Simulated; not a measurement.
**NaGdS2 (NaFeO2 type): zero-pressure volume and bulk modulus with PBE + D3(BJ)-ATM**

The task here is to estimate one member of a computed series from the others.

Program: an electronic-structure code. Level of theory: DFT PBE + D3(BJ)-ATM with U = 6 eV on Gd 4f, scalar-relativistic, plane waves, PAW. These are calculated values, not measurements.

4 further runs of the same task are left out: 2 that didn't finish, 2 set aside as unsound or not needed.

## The system as given

Symmetry: R-3m, No. 166, trigonal system. The conventional cell has a = 4.018 Å, b = 4.018 Å, c = 19.874 Å, α = 90.00°, β = 90.00°, γ = 120.00°. Around Na (site symmetry -3m) lie 6 S at 2.93 Å. Gd (site symmetry -3m) is surrounded by 6 S at 2.78 Å. S (site symmetry 3m) is surrounded by 3 Gd at 2.78 Å and 3 Na at 2.93 Å.

Structure file:

```
CELL_PARAMETERS angstrom
2.00899 1.15989 6.62480
-2.00899 1.15989 6.62480
0.00000 -2.31978 6.62480
ATOMIC_POSITIONS crystal
Na 0.50000 0.50000 0.50000
Gd 0.00000 0.00000 0.00000
S 0.25633 0.25633 0.25633
S 0.74367 0.74367 0.74367
```

An earlier run on this cell at PBE+U (U_eff = 6 eV on Gd 4f) gave 0.87 GPa at 23.156 Å³/atom (8×8×8 mesh), mesh gap 1.94 eV, moments in the atoms' spheres Gd 6.98 μB.

The first run:

input.yaml reads:

```yaml
crystal:
  lattice:
    - [2.0089879003, 1.159889705, 6.6247979989]
    - [-2.0089879003, 1.159889705, 6.6247979989]
    - [0.0, -2.31977941, 6.6247979989]
  atoms:
    - { symbol: Na, position: [0.5, 0.5, 0.5] }
    - { symbol: Gd, position: [0.0, 0.0, 0.0], spin: 7.68 }
    - { symbol: S, position: [0.2563294064, 0.2563294064, 0.2563294064] }
    - { symbol: S, position: [0.7436705936, 0.7436705936, 0.7436705936] }
basis:
  ecutwfc: 420
  ecutrho_ratio: 4
kpoints:
  mp_grid: { grid: [8, 8, 8] }
hamiltonian:
  xc: pbe
  dispersion: d3bjatm
  hubbard: { sites: [{ species: Gd, l: f, u_eff: 6.0 }] }
scf:
  occupations: { method: gaussian, width: 0.05 }
  lower_state_search: "off"
output:
  forces: true
  stress: true
  eigenvalues: true
  populations: true
magnetization:
  spin_polarized: true
relax:
  f_tol: 0.02
  max_steps: 40
  cell: { stress_tol: 0.2, fix: [volume] }
checkpoint:
  read: start.run
  write: ck
  compress: false
  write_wavefunctions: false
  write_every: 100000
```

start.run holds the state of a PBE+U run on this cell.

Run with:

```
dft run input.yaml --threads 4 --pin off --max-ram 6144MiB --backend cpu --events-out ev --progress --plain --runs-dir out
```

Steps of the session up to this table: At the given cell; Stepping to 22.970 Å³/atom; Stepping to 22.550 Å³/atom; Volume × 0.98 of the new zero; Volume × 1.02 of the new zero; Volume × 0.96 of the new zero; Volume × 1.04 of the new zero.

One of the session's tables, all rows but one given; the rest of the session is left out.

It belongs to the step «Energy and pressure against volume». 

```
volume (Å³/atom)  energy (meV/atom)  pressure (GPa)
          21.648               5.69            2.11
          22.099                  ?               ?
          22.550               0.00           -0.02
          23.001               1.32           -0.92
          23.452               5.03           -1.71
```

Q: Estimate the row for volume (Å³/atom) = 22.099 from the others.

Worked estimate for «energy (meV/atom)». A straight line through the neighbours (21.648, 5.69) and (22.550, 0.00) gives 5.69 + (0.00 − 5.69) × (22.099 − 21.648) / (22.550 − 21.648) = 2.84; a parabola fitted to 3 rows on both sides gives 1.46.

As computed: energy (meV/atom): 1.35; pressure (GPa): 0.98. In «energy (meV/atom)» the line misses by +1.49 and the parabola by +0.11.

Cost: 8 of the runs behind this (inputs of 4 atoms) took 10 to 32 s of wall time each (median 29 s), on 4 threads of Arm Neoverse V1. Among them: PBE+U fixed-volume relaxation, 30 s. The hosts were shared, so the times are rough. The program was a development build.
